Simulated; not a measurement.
The calculation used DFT PBE, scalar-relativistic, plane waves, PAW. All cells share a 420 eV cutoff and Γ-centred k meshes spaced about 0.3 Å⁻¹ or finer (0.25 for metals, 2π included). No spin polarisation.

Temperature and zero-point effects are left out.

Two forms of CaCd₂P₂ were relaxed alike.

A.

```yaml
crystal:
  lattice:
    - [4.40762, 0.00000, 0.00000]
    - [0.00000, 4.40762, 0.00000]
    - [0.00000, 0.00000, 6.79402]
  atoms:
    - { symbol: Ca, position: [0.00000, 0.00000, 0.00000] }
    - { symbol: Cd, position: [0.00000, 0.00000, 0.50000] }
    - { symbol: Cd, position: [0.50000, 0.50000, 0.50000] }
    - { symbol: P, position: [0.50000, 0.00000, 0.73093] }
    - { symbol: P, position: [0.00000, 0.50000, 0.26907] }
```

B.

```yaml
crystal:
  lattice:
    - [2.12979, 1.22964, 7.98085]
    - [-2.12979, 1.22964, 7.98085]
    - [0.00000, -2.45927, 7.98085]
  atoms:
    - { symbol: Ca, position: [0.00000, 0.00000, 0.00000] }
    - { symbol: Cd, position: [0.23073, 0.23073, 0.23073] }
    - { symbol: Cd, position: [0.76927, 0.76927, 0.76927] }
    - { symbol: P, position: [0.59295, 0.59295, 0.59295] }
    - { symbol: P, position: [0.40705, 0.40705, 0.40705] }
```

Question: Which is lower in energy, and by how much?

Answer: They are level within the accuracy (3 meV/atom apart, with B the lower in these runs). A has space group P-4m2 (No. 115), 26.4 Å³/atom and a gap of 0.95 eV on its mesh; B has space group R-3m (No. 166), 25.1 Å³/atom and a gap of 0.42 eV. Counting P atoms around Ca and Cd (those within 1.25 times the shortest such distance or 1.15 times the sum of covalent radii, 1.27 where that leaves under three), A has Ca 4, Cd 4 and B has Ca 6, Cd 3. In A, Ca has 4 P at 2.86 Å and 2 Cd at 3.40 Å; Cd on its first site is surrounded by 4 P at 2.71 Å, 4 Cd at 3.12 Å and 2 Ca at 3.40 Å; around P lie 4 Cd at 2.71 Å and 2 Ca at 2.86 Å; 1 more site not described. In B, around Ca lie 6 P at 3.03 Å and 6 Cd at 3.48 Å; around Cd lie 3 P at 2.55 Å and 3 Ca at 3.48 Å; P is surrounded by 3 Cd at 2.55 Å and 3 Ca at 3.03 Å. Both come from trial cells of a structure search, whose lowest cell (P-3m1, 22.7 Å³/atom) lies 155 meV/atom below the lower of the two. The part of the Crystallography Open Database at hand lists CaCd2P2 in space group No. 164, which no cell shown has.

Weakly bound directions are ill-defined at this level, which has no dispersion term (R-3m), and this can change margins and order among such cells. Kohn–Sham gaps at this level usually fall short of measured ones. Cells relaxed within their symmetry can be saddle points. Some candidate types were left out of the draw beforehand, so a known form may be missing.

Run times: 3 of the runs behind this (PBE cell relaxation; inputs of 5 atoms) took 12 s to 1.7 min of wall time each, on one thread of Intel Xeon 6975P-C (Granite Rapids). Launch command: `dft run input.yaml --threads 1 --pin off --max-ram 2560MiB --backend cpu --events-out ev --progress --plain --runs-dir out`. The hosts were shared, and the program was a development build.
